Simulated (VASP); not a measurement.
# SiO: bond curve in the RPA

SiO, molecule in box, 2 atoms in the cell. PBE, RPA total energies; PAW potentials O_GW, Si_GW (PBE set).

## Input

INCAR.step1:
```
  ISMEAR = 0
  SIGMA = 0.01
  EDIFF = 1E-8
  PREC = Accurate
  LASPH = T
  LREAL = F
  LCHARG = F
  ENCUT = 450
  GGA = PE
  LWAVE = T
  ALGO = Normal
```

INCAR.step2:
```
  ISMEAR = 0
  SIGMA = 0.01
  EDIFF = 1E-8
  PREC = Accurate
  LASPH = T
  LREAL = F
  LCHARG = F
  ENCUT = 450
  GGA = PE
  ALGO = Eigenval
  NELM = 1
  LWAVE = F
  PRECFOCK = Fast
  LHFCALC = T
  AEXX = 1.0
  ALDAC = 0.0
  AGGAC = 0.0
  HFRCUT = -1
```

INCAR.step3:
```
  ISMEAR = 0
  SIGMA = 0.01
  EDIFF = 1E-8
  PREC = Accurate
  LASPH = T
  LREAL = F
  LCHARG = F
  ENCUT = 450
  GGA = PE
  ALGO = ACFDT
  NOMEGA = 8
  LWAVE = F
  PRECFOCK = Fast
```

KPOINTS:
```
k-points
0
Gamma
  1 1 1
```

POSCAR.step1:
```
SiO
1.0
    6.0000000000      0.0000000000      0.0000000000
    0.0000000000      6.0000000000      0.0000000000
    0.0000000000      0.0000000000      6.4000000000
O Si
1 1
Direct
    0.5000000000      0.5000000000      0.3892031250
    0.5000000000      0.5000000000      0.6107968750
```

POSCAR.step4:
```
SiO
1.0
    6.0000000000      0.0000000000      0.0000000000
    0.0000000000      6.0000000000      0.0000000000
    0.0000000000      0.0000000000      6.4000000000
O Si
1 1
Direct
    0.5000000000      0.5000000000      0.3821328125
    0.5000000000      0.5000000000      0.6178671875
```

POSCAR.step7:
```
SiO
1.0
    6.0000000000      0.0000000000      0.0000000000
    0.0000000000      6.0000000000      0.0000000000
    0.0000000000      0.0000000000      6.4000000000
O Si
1 1
Direct
    0.5000000000      0.5000000000      0.3762343750
    0.5000000000      0.5000000000      0.6237656250
```

POSCAR.step10:
```
SiO
1.0
    6.0000000000      0.0000000000      0.0000000000
    0.0000000000      6.0000000000      0.0000000000
    0.0000000000      0.0000000000      6.4000000000
O Si
1 1
Direct
    0.5000000000      0.5000000000      0.3679843750
    0.5000000000      0.5000000000      0.6320156250
```

POSCAR.step13:
```
SiO
1.0
    6.0000000000      0.0000000000      0.0000000000
    0.0000000000      6.0000000000      0.0000000000
    0.0000000000      0.0000000000      6.4000000000
O Si
1 1
Direct
    0.5000000000      0.5000000000      0.3467734375
    0.5000000000      0.5000000000      0.6532265625
```

Commands (each step's output is kept before the next begins):
```
cat potpaw_PBE.64/O_GW/POTCAR potpaw_PBE.64/Si_GW/POTCAR > POTCAR
cp INCAR.step1 INCAR
cp POSCAR.step1 POSCAR
mpirun -np 8 vasp_gam > vasp.out
cp INCAR.step2 INCAR
mpirun -np 8 vasp_gam > vasp.out
rm WAVECAR CHG
cp INCAR.step3 INCAR
mpirun -np 8 vasp_gam > vasp.out
rm WAVECAR CHG
cp INCAR.step1 INCAR
cp POSCAR.step4 POSCAR
mpirun -np 8 vasp_gam > vasp.out
cp INCAR.step2 INCAR
mpirun -np 8 vasp_gam > vasp.out
rm WAVECAR CHG
cp INCAR.step3 INCAR
mpirun -np 8 vasp_gam > vasp.out
rm WAVECAR CHG
cp INCAR.step1 INCAR
cp POSCAR.step7 POSCAR
mpirun -np 8 vasp_gam > vasp.out
cp INCAR.step2 INCAR
mpirun -np 8 vasp_gam > vasp.out
rm WAVECAR CHG
cp INCAR.step3 INCAR
mpirun -np 8 vasp_gam > vasp.out
rm WAVECAR CHG
cp INCAR.step1 INCAR
cp POSCAR.step10 POSCAR
mpirun -np 8 vasp_gam > vasp.out
cp INCAR.step2 INCAR
mpirun -np 8 vasp_gam > vasp.out
rm WAVECAR CHG
cp INCAR.step3 INCAR
mpirun -np 8 vasp_gam > vasp.out
rm WAVECAR CHG
cp INCAR.step1 INCAR
cp POSCAR.step13 POSCAR
mpirun -np 8 vasp_gam > vasp.out
cp INCAR.step2 INCAR
mpirun -np 8 vasp_gam > vasp.out
rm WAVECAR CHG
cp INCAR.step3 INCAR
mpirun -np 8 vasp_gam > vasp.out
```

## Result

- RPA: depth below the longest distance (meV/atom): 1113
- PBE: depth below the longest distance (meV/atom): 1140
- Exact exchange without correlation: depth below the longest distance (meV/atom): 1945

Energy from the last point (meV/atom) against distance:

| A, bond length | PBE | Exact exchange, no correlation | RPA |
|---|---|---|---|
| 1.418 | -927.9 | -1881 | -900.2 |
| 1.509 | -1132 | -1926 | -1105 |
| 1.584 | -1107 | -1765 | -1080 |
| 1.69 | -895.6 | -1362 | -869.5 |
| 1.961 | 0 | 0 | 0 |

Distance at the minimum: RPA 1.53 Å, PBE 1.53 Å.

Limits: The box is 6 Å wide, so the molecule feels its copies and the curve isn't quite that of a free one.

VASP 6.6.1 took 860 s on 8 cores (Intel Xeon 6975P-C (Granite Rapids)), a shared host.
